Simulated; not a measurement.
An input:

```yaml
crystal:
  lattice:
    - [5.5501384003, 0.0, 0.0]
    - [-2.7750692002, 4.8065608491, 0.0]
    - [0.0, 0.0, 3.2617357749]
  atoms:
    - { symbol: Bi, position: [0.0, 1.0, 0.0] }
    - { symbol: Bi, position: [0.3333333333, 0.6666666667, 0.5] }
    - { symbol: Bi, position: [0.6666666667, 0.3333333333, 0.5] }
hamiltonian:
  xc: r2scan
  pseudopotentials:
    kind: paw
    paw:
      Bi: "pseudopotentials/Bi.paw"
basis:
  ecutwfc: 500
  fft_grid_basis: typed
kpoints:
  mp_grid: { grid: [7, 7, 11], shift: [0, 0, 0] }
magnetization:
  spin_polarized: false
scf:
  occupations: { method: fermi_dirac, width: 0.1 }
  lower_state_search: "off"
output:
  stress: true
```

and its output:

```
Engine: dft, x86_64-unknown-linux-gnu
Pseudopotentials: kind: paw
Pseudopotential: Bi, paw, valence charge 15, recommended cutoff 500 eV (meta_gga) 
Functional definition: r2SCAN
  parameter k0 = 0.174
  parameter k1 = 0.065
  parameter a1 = 4.9479
  exchange = r2scan_x(k0 = k0, k1 = k1, a1 = a1)
  correlation = r2scan_c
Crystal: 3 atoms, lattice volume = 87.014 Å³
Basis set: ecut = 500 eV, 2213 PW (Γ), exchange–correlation on 180×180×96 points (64 copies of the dense FFT grid, shifted against one another)
Bands: 27, of which v1, the nominal top of the filled ones, is band 23 counted from 1 (22 counted from 0)
Symmetry: 24 space group operations
Space group: P6/mmm (ITA 191), of the structure as read, at distance tolerance 4.4e-5 Å
k-points: 48 of 539
Non-local potential: Bi, projectors of the file, l = 0: 2, l = 1: 2, l = 2: 2, l = 3: 2
PAW form: soft (Blöchl's): semilocal exchange-correlation on the pseudo side does not see the compensation charge
PAW frozen core: Bi, regenerated for the run's functional (the file was generated under x = pbe(κ = 0.804, μ = 0.2195149727645171), c = pbe(β = 0.06672455060314922))
PAW one-centre angular grid: Bi, 590 points (default); XC on 160 Gauss nodes
Initial density: superposition of atomic densities (neutral atoms: chi_scale 0, normalization atom), corrected by the library's trained network
Initial wavefunctions: pseudopotential atomic-orbital guess
Functional: x = r2scan, c = r2scan; τ floored in thin density (d = 2e-4 eV/Å³)
SCF iter   1: F=-37232.315900 eV  HF=-37232.293736 eV  |F-HF|=2.22e-2  |Δ(HF+E_count)|=         —  Δρ=3.64e-3  dr2=1.11e-2  dr2_τ=6.07e-4  ethr=1.77e-3  ⟨swp⟩=6.3  Hψ=5836  notcnv=0
SCF iter   2: F=-37232.322808 eV  HF=-37232.322234 eV  |F-HF|=5.73e-4  |Δ(HF+E_count)|=   2.85e-2  Δρ=2.14e-3  dr2=4.81e-3  dr2_τ=1.15e-4  ethr=2.47e-5  ⟨swp⟩=2.9  Hψ=3181  notcnv=0
SCF iter   3: F=-37232.324773 eV  HF=-37232.324626 eV  |F-HF|=1.47e-4  |Δ(HF+E_count)|=   2.39e-3  Δρ=5.48e-4  dr2=3.83e-4  dr2_τ=1.05e-5  ethr=1.07e-5  ⟨swp⟩=2.7  Hψ=2473  notcnv=0
SCF iter   4: F=-37232.324881 eV  HF=-37232.324860 eV  |F-HF|=2.11e-5  |Δ(HF+E_count)|=   2.34e-4  Δρ=1.62e-4  dr2=2.57e-5  dr2_τ=4.33e-7  ethr=8.50e-7  ⟨swp⟩=2.1  Hψ=1923  notcnv=0
SCF iter   5: F=-37232.324872 eV  HF=-37232.324871 eV  |F-HF|=4.83e-7  |Δ(HF+E_count)|=   1.14e-5  Δρ=3.21e-5  dr2=1.16e-6  dr2_τ=2.71e-8  ethr=5.71e-8  ⟨swp⟩=2.0  Hψ=1670  notcnv=0
SCF iter   6: F=-37232.324872 eV  HF=-37232.324872 eV  |F-HF|=1.73e-8  |Δ(HF+E_count)|=   9.20e-7  Δρ=7.63e-6  dr2=4.89e-8  dr2_τ=2.45e-9  ethr=2.22e-10  ⟨swp⟩=4.0  Hψ=6190  notcnv=0
SCF 1 converged in 6 iterations: F = -37232.324872 eV  dr2 = 4.89e-8
SCF converged after 6 iterations
Free energy (F): -37232.324872 eV
Harris-Foulkes:  -37232.324872 eV  (|F-HF|=1.73e-8)
Internal energy: -37232.253694 eV  (E = F + TS)
E sigma→0 (E₀):  -37232.289283 eV
Entropy (-TS):   -0.071178 eV (-23.726 meV/atom)
Fermi energy:    12.898166 eV
--- Per-component energies (eV) ---
  E_band       = -228.420199
  E_kinetic    = 907.027625
  E_local      = -4055.470869  (includes V_loc(G=0)·N_el)
  E_nonlocal   = 1683.750064
  E_hartree    = 1281.104220
  E_xc         = -423.997560
  E_vxc        = -471.738348  (∫ρ·V_xc dr)
  E_paw        = -32065.827168  (= ΣΔE_a)
  E_vpaw       = -886.855982  (= ΣTr[D̂ρ^β])
  E_aug_tail   = -0.000850  (compensation charges beyond the density's cutoff)
  E_vtau       = 32.666252  (kinetic-family band-sum trace: ∫τ·v_τ [+ j·A + Jᵃ·Aᵃ] dr)
  E_ewald      = -4561.465799
  E_core_change = 2.626642  (= ΣΔE_core)
  E_smearing   = -0.071178  (= −TS)
  E_closure    = -0.000000  (closes the sum)
  Σ components = -37232.324872   (vs F -37232.324872, Δ=0.00e0)
--- Stress (GPa, compression-positive) ---
        4.899589      -0.000000       0.000000
       -0.000000       4.899589      -0.000000
        0.000000      -0.000000       6.858493
  P = ⅓ Tr σ = 5.5526 GPa (55.526 kbar)
```

Launched by

```sh
dft run input.yaml --threads 1 --pin off --max-ram 3584MiB --backend cpu --events-out ev --progress --plain --runs-dir out
```

On 1 thread of Intel(R) Xeon(R) Platinum 8259CL CPU @ 2.50GHz (Skylake/Cascade Lake) (shared host) this took about 18 s of wall time and 18 s of CPU time.
